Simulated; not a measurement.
Level of theory: DFT PBE, scalar-relativistic, plane waves, PAW. All cells share a 420 eV cutoff and Γ-centred k meshes spaced at most about 0.3 Å⁻¹ (about 0.25 or finer for metals, 2π included). No spin polarisation in the final relaxations.

Temperature and zero-point effects are left out. All come from trial cells, and lower structures may exist.

Question: Which of these relaxed structures of Ge2Te3O is the lowest in energy?
A. Space group R-3m (No. 166), trigonal, a = 6.980 Å, c = 10.037 Å. Ge has 1 Ge at 2.67 Å and 3 Te at 2.85 Å; around Te lie 2 O at 2.62 Å and 2 Ge at 2.85 Å; around O lie 6 Te at 2.62 Å.
B. Space group P-3m1 (No. 164), trigonal, a = 3.843 Å, c = 10.729 Å. Ge has 3 O at 2.49 Å, 3 Te at 2.91 Å and 3 Ge at 3.17 Å; around Te on a site of symmetry -3m lie 6 Te at 3.23 Å and 6 Te at 3.84 Å; Te on a site of symmetry 3m has 3 Ge at 2.91 Å and 3 Te at 3.23 Å; around O lie 6 Ge at 2.49 Å.
C. Space group P-4m2 (No. 115), tetragonal, a = 3.592 Å, c = 11.349 Å. Ge is surrounded by 4 Te at 2.89 Å, 2 O at 3.15 Å, 2 Te at 3.15 Å and 4 Ge at 3.59 Å; Te on a site of symmetry -4m2 is surrounded by 4 O at 2.54 Å and 4 Ge at 3.15 Å; Te on a site of symmetry 2mm is surrounded by 4 Ge at 2.89 Å; O has 4 Te at 2.54 Å and 4 Ge at 3.15 Å.
D. Space group P6/mmm (No. 191), hexagonal, a = 6.223 Å, c = 6.582 Å. Around Ge lie 1 O at 1.79 Å, 1 Ge at 2.99 Å and 6 Te at 3.45 Å; Te has 4 Te at 3.11 Å and 4 Ge at 3.45 Å; around O lie 2 Ge at 1.79 Å.

Answer: D. It has space group P6/mmm (No. 191); the next, B, with space group P-3m1 (No. 164), lies 119 meV/atom higher. Counting Ge or Te atoms around O (for each partner element, those within 1.25 times its shortest distance or 1.15 times the sum of covalent radii, where it is the nearest in units of that sum or under 1.3; the shortest distance is added where it is long for a bond), the lowest has O 2 and the next has O 6 from 2.5 Å.

Weakly bound directions are ill-defined at this level, which has no dispersion term (P6/mmm, P-4m2), and this can change margins and order among such cells. Spin–orbit coupling, which can matter for Te, is left out. Cells relaxed within their symmetry can be saddle points. Some structure types and database cells were kept out of the candidates from the start, so a known form may be missing.

Time and hardware: 4 of the runs behind this (PBE cell relaxation; inputs of 6 atoms) needed 38 s to 2.9 min of wall time each, on one thread of AMD EPYC 9R45 (Zen 5). Launch command: `dft run input.yaml --threads 1 --pin off --max-ram 2560MiB --backend cpu --events-out ev --progress --plain --runs-dir out`. The hosts were shared, and the program was a development build.
